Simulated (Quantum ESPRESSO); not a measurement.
The system is MoSe2.

```
CELL_PARAMETERS angstrom
0.00000 3.15174 3.15174
3.15174 0.00000 3.15174
3.15174 3.15174 0.00000
ATOMIC_POSITIONS crystal
Mo 0.00000 0.00000 0.00000
Se 0.25000 0.25000 0.25000
Se 0.75000 0.75000 0.75000
```

Measurements of this composition are mostly on another form, of space group No. 194.

Base run:

```yaml
Program: Quantum ESPRESSO 7.5
Functional: LDA
Potentials_or_basis: GBRV 1.5 LDA
Cutoff: 612 eV
Density_cutoff: 4898 eV
k_mesh: 5 × 5 × 5
Occupations: gaussian, width 0.05 eV
Spin: no spin polarisation
Hubbard_terms: Mo d U = 4 eV
```

Its results: band gap on the k mesh none (metal or under the smearing width).

Problem. The run is repeated on the same cell with these changes: spin from no spin polarisation to collinear spin, ferromagnetic start; magnetic state asked for from nm to fm. What comes out?

Solution. Band gap on the k mesh none (metal or under the smearing width); net moment 2.19 μB per cell; site moments Mo +2.11; Se -0.20 μB.

Caveats: U without spin polarisation on a metal has little footing (some runs).

Time and hardware: of two timed runs behind this (LDA+U single point; inputs of 3 atoms), the shorter needed 36 s of wall time and the longer 56 s, on 2 MPI ranks of Arm Neoverse V2. The hosts were shared with other jobs.
